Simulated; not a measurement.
# Te2Pd (Merenskyite): the cost of one run

Method: DFT PBE+D3(BJ), scalar-relativistic, plane waves, PAW.

The COD entry's cell or inner coordinates are ideal or old and differ from later refinements, so a difference from it is no clean test against experiment.

3 further runs of the same task are left out: 3 set aside as unsound or not needed.

## Step 1: Starting point

Symmetry: P-3m1, No. 164, trigonal system. Conventional cell: a = 4.048 Å, b = 4.048 Å, c = 5.053 Å, α = 90.00°, β = 90.00°, γ = 120.00°. Te (site symmetry 3m) is surrounded by 3 Pd at 2.71 Å. Pd (site symmetry -3m) is surrounded by 6 Te at 2.71 Å.

Structure file:

```xyz
3
Lattice="4.0484 0.0000 0.0000 -2.0242 3.5060 0.0000 0.0000 0.0000 5.0529" Properties=species:S:1:pos:R:3 pbc="T T T"
Te    0.0000    2.3373    1.3757
Te    2.0242    1.1687    3.6772
Pd    0.0000    0.0000    0.0000
```

It is the result of an earlier relaxation at this level (volume 23.91 Å³/atom; gap on the mesh: none (metal)).

## Step 2: Zone-centre modes

input.yaml

```yaml
crystal:
  lattice:
    - [4.0483611559, 0.0, 0.0]
    - [-2.024180578, 3.5059836047, 0.0]
    - [0.0, 0.0, 5.0529297293]
  atoms:
    - { symbol: Te, position: [0.3333333333, 0.6666666667, 0.2722575647] }
    - { symbol: Te, position: [0.6666666667, 0.3333333333, 0.7277424353] }
    - { symbol: Pd, position: [0.0, 0.0, 0.0] }
basis:
  ecutwfc: 420
kpoints:
  mp_grid: { grid: [12, 12, 8] }
hamiltonian:
  xc: pbe
  dispersion: d3bj
scf:
  occupations: { method: fermi_dirac, width: 0.15 }
output:
  eigenvalues: true
phonons:
  method: dfpt
  eigenvectors: true
```

Command:

```console
> dft run input.yaml --threads 1 --pin off --max-ram 2560MiB --backend cpu --events-out ev --progress --plain --runs-dir out
```

**Question.** How long does this run take on 1 thread of an Arm CPU, shared host, and how much memory does it need?

About 9.7 min, with a peak of 2 GiB.
